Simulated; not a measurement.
Input deck for the program, then the block of the output on the nuclei.

The cell is a diffraction structure from the COD, its atoms then relaxed with PBE in this cell.

```yaml
crystal:
  lattice:
    - [7.121, 0.0, 0.0]
    - [-3.5605, 6.1669669003, 0.0]
    - [0.0, 0.0, 11.4]
  atoms:
    - { symbol: K, position: [0.3333333333, 0.6666666667, 0.9404965637] }
    - { symbol: K, position: [0.6666666667, 0.3333333333, 0.4404965637] }
    - { symbol: V, position: [0.7877185441, 0.1216252704, 0.7842684841] }
    - { symbol: V, position: [0.6660932737, 0.7877185441, 0.2842684841] }
    - { symbol: V, position: [0.8783747296, 0.6660932737, 0.7842684841] }
    - { symbol: V, position: [0.2122814559, 0.8783747296, 0.2842684841] }
    - { symbol: V, position: [0.3339067263, 0.2122814559, 0.7842684841] }
    - { symbol: V, position: [0.1216252704, 0.3339067263, 0.2842684841] }
    - { symbol: Se, position: [0.3333333333, 0.6666666667, 0.513570035] }
    - { symbol: Se, position: [0.6666666667, 0.3333333333, 0.013570035] }
    - { symbol: Se, position: [0.0, 0.0, 0.0600034234] }
    - { symbol: Se, position: [0.0, 0.0, 0.5600034234] }
    - { symbol: O, position: [0.8028703237, 0.2169147158, 0.9491307745] }
    - { symbol: O, position: [0.5859556079, 0.8028703237, 0.4491307745] }
    - { symbol: O, position: [0.7830852842, 0.5859556079, 0.9491307745] }
    - { symbol: O, position: [0.1971296763, 0.7830852842, 0.4491307745] }
    - { symbol: O, position: [0.4140443921, 0.1971296763, 0.9491307745] }
    - { symbol: O, position: [0.2169147158, 0.4140443921, 0.4491307745] }
    - { symbol: O, position: [0.8803948291, 0.1345776392, 0.6253592006] }
    - { symbol: O, position: [0.7458171899, 0.8803948291, 0.1253592006] }
    - { symbol: O, position: [0.8654223608, 0.7458171899, 0.6253592006] }
    - { symbol: O, position: [0.1196051709, 0.8654223608, 0.1253592006] }
    - { symbol: O, position: [0.2541828101, 0.1196051709, 0.6253592006] }
    - { symbol: O, position: [0.1345776392, 0.2541828101, 0.1253592006] }
    - { symbol: O, position: [0.7458062774, 0.8756270013, 0.8174098118] }
    - { symbol: O, position: [0.8701792761, 0.7458062774, 0.3174098118] }
    - { symbol: O, position: [0.1243729987, 0.8701792761, 0.8174098118] }
    - { symbol: O, position: [0.2541937226, 0.1243729987, 0.3174098118] }
    - { symbol: O, position: [0.1298207239, 0.2541937226, 0.8174098118] }
    - { symbol: O, position: [0.8756270013, 0.1298207239, 0.3174098118] }
    - { symbol: O, position: [0.5404929541, 0.0796480137, 0.7581583883] }
    - { symbol: O, position: [0.4608449404, 0.5404929541, 0.2581583883] }
    - { symbol: O, position: [0.9203519863, 0.4608449404, 0.7581583883] }
    - { symbol: O, position: [0.4595070459, 0.9203519863, 0.2581583883] }
    - { symbol: O, position: [0.5391550596, 0.4595070459, 0.7581583883] }
    - { symbol: O, position: [0.0796480137, 0.5391550596, 0.2581583883] }
kpoints:
  mp_grid: { grid: [4, 4, 2] }
scf:
  occupations: { method: fermi_dirac, width: 0.02 }
hamiltonian:
  xc: r2scan
  pseudopotentials: { kind: paw }
output:
  forces: true
  stress: true
  populations: true
  efg:
    quadrupole_moments_barn: { K: 0.0603, V: -0.052, O: -0.02558 }
    contact_densities: true
```

```sh
dft run input.yaml --threads 1 --pin off --max-ram 3072MiB --backend cpu --events-out ev --progress --plain --runs-dir out
```

Of the output, the block on the nuclei alone is shown; the set-up, the SCF iterations, energies, forces and stress are cut. One atom of each set with nearly equal values is shown.

```
--- PAW observables at the nuclei: V_zz in 10²¹ V/m², potentials from the cell's mean, atoms counted from 1 ---
  atom   1  K  V_zz =    +0.374598   η = 0.0000   by run symmetry: allowed   C_q = +0.5462 MHz
            electrostatic potential = -2065.187084 V   contact ρ = 34722.151069 e/Å³
  atom   3  V  V_zz =    -5.733999   η = 0.6329   by run symmetry: allowed   C_q = +7.2097 MHz
            electrostatic potential = -2684.606906 V   contact ρ = 65946.200972 e/Å³
  atom   9  Se V_zz =   -37.398786   η = 0.0000   by run symmetry: allowed
            electrostatic potential = -4704.449344 V   contact ρ = 262681.617124 e/Å³
  atom  11  Se V_zz =   -37.738659   η = 0.0000   by run symmetry: allowed
            electrostatic potential = -4704.562602 V   contact ρ = 262692.293826 e/Å³
  atom  13  O  V_zz =   +14.207540   η = 0.2285   by run symmetry: allowed   C_q = -8.7877 MHz
            electrostatic potential = -620.130755 V   contact ρ = 2154.382850 e/Å³
  atom  19  O  V_zz =   +14.100650   η = 0.3031   by run symmetry: allowed   C_q = -8.7216 MHz
            electrostatic potential = -620.186189 V   contact ρ = 2154.220481 e/Å³
  atom  25  O  V_zz =    -4.247298   η = 0.6744   by run symmetry: allowed   C_q = +2.6270 MHz
            electrostatic potential = -620.736905 V   contact ρ = 2154.843554 e/Å³
  atom  31  O  V_zz =    -4.085858   η = 0.5466   by run symmetry: allowed   C_q = +2.5272 MHz
            electrostatic potential = -620.701303 V   contact ρ = 2154.988403 e/Å³
```

Hardware: 1 thread of Arm Neoverse V1 (aarch64; 8 cores open to the job, memory cap 3.0 GiB, no GPU), a shared host with a load of 0.3 a core. Wall time 4.4 min, CPU time 4.4 min, peak memory 2.1 GiB.

The largest force is 0.7 eV/Å, so the atoms aren't at the calculated equilibrium and relaxing them would move these values.
